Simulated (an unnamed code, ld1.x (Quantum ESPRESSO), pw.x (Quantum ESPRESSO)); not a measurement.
From atom to crystal: PAW potential for samarium (Sm)

ld1.x (Quantum ESPRESSO) 7.5 input, shortened:

```
&input
   title='Sm', zed=62., rel=1, dft='PBESOL', iswitch=3,
   config='[Xe] 4f6 5d0 6s0 6p0'
 /
 &inputp
   pseudotype=3, lpaw=.true., tm=.true., lloc=-1, rcloc=1.65,
   nlcc=.true., new_core_ps=.true.,
   which_augfun='BG', rmatch_augfun=1.10
 /
8
5S  1  0   2.00   0.00  2.35  2.65  0.0
6S  2  0   0.00   0.00  2.35  2.65  0.0
5P  2  1   6.00   0.00  3.10  3.35  0.0
6P  3  1   0.00   0.00  3.10  3.35  0.0
5D  3  2   0.00   0.00  2.05  2.30  0.0
5D  3  2   0.00  -0.65  2.05  2.30  0.0
4F  4  3   6.00   0.00  1.35  1.45  0.0
4F  4  3   0.00  -0.55  1.35  1.45  0.0
 &test
   configts(1)='4f6 5s2 5p6 5d0 6s0 6p0'
 /
```

Atomic tests: cutoffs needed: 70 Ry and 110 Ry (the cutoffs (Ry, on a coarse ladder) from which the occupation-weighted sum of valence levels, in a spherical-Bessel basis at the reference potential, stays within 10 and 1 mRy of its value at 400 Ry); ghost test: no extra level below or beside the all-electron valence levels (s, p, d, f tested) (spherical-Bessel basis up to 400 Ry, 20 bohr box); configuration tests: test run stopped at test 2 of 7 (negative rho), 1 before it not solved.

Crystal test: sc Sm in pw.x 7.5, no spin, 13³ k-points, Fermi–Dirac smearing 0.01 Ry, cutoffs 135/900 Ry. The lattice is a test structure that the element need not adopt, and mesh and smearing are coarse. Spin polarisation and strong correlation are left out, which matters for this element.

pw.x input:

```
&control
  calculation='scf', prefix='x', pseudo_dir='./', outdir='./tmp', tstress=.true., disk_io='low'
/
&system
  ibrav=0, nat=1, ntyp=1, ecutwfc=135, ecutrho=900, nbnd=16,
  occupations='smearing', smearing='fd', degauss=0.01
/
&electrons
  conv_thr=1e-09, mixing_beta=0.4, electron_maxstep=70
/
ATOMIC_SPECIES
Sm 1.0 Sm.UPF
CELL_PARAMETERS angstrom
  2.53704826 0.00000000 0.00000000
  0.00000000 2.53704826 0.00000000
  0.00000000 0.00000000 2.53704826
ATOMIC_POSITIONS crystal
Sm 0.0000 0.0000 0.0000
K_POINTS automatic
13 13 13 0 0 0
```

```bash
pw.x < Sm.scf.in > Sm.scf.out
```

How does the run end?

Failed (c_bands: too many bands are not converged). The largest radius (3.35 bohr) exceeds half the bond length (2.40 bohr), so the spheres overlap, which is one possible source of error among others. Atomic configuration tests: test run stopped at test 2 of 7 (negative rho), 1 before it not solved. The log shows:

```
Message from routine setup:
     using ibrav=0 with symmetry is DISCOURAGED, use correct ibrav instead
     lattice parameter (alat)  =       4.7943  a.u.
     unit-cell volume          =     110.2003 (a.u.)^3
     number of electrons       =        16.00
     number of Kohn-Sham states=           16
     kinetic-energy cutoff     =     135.0000  Ry
     charge density cutoff     =     900.0000  Ry
     scf convergence threshold =      1.0E-09
     Exchange-correlation= SLA  PW   PSX  PSC
     number of k points=    84  Fermi-Dirac smearing, width (Ry)=  0.0100
     iteration #  1     ecut=   135.00 Ry     beta= 0.40
     c_bands:  4 eigenvalues not converged
     Error in routine c_bands (1):
     too many bands are not converged
```
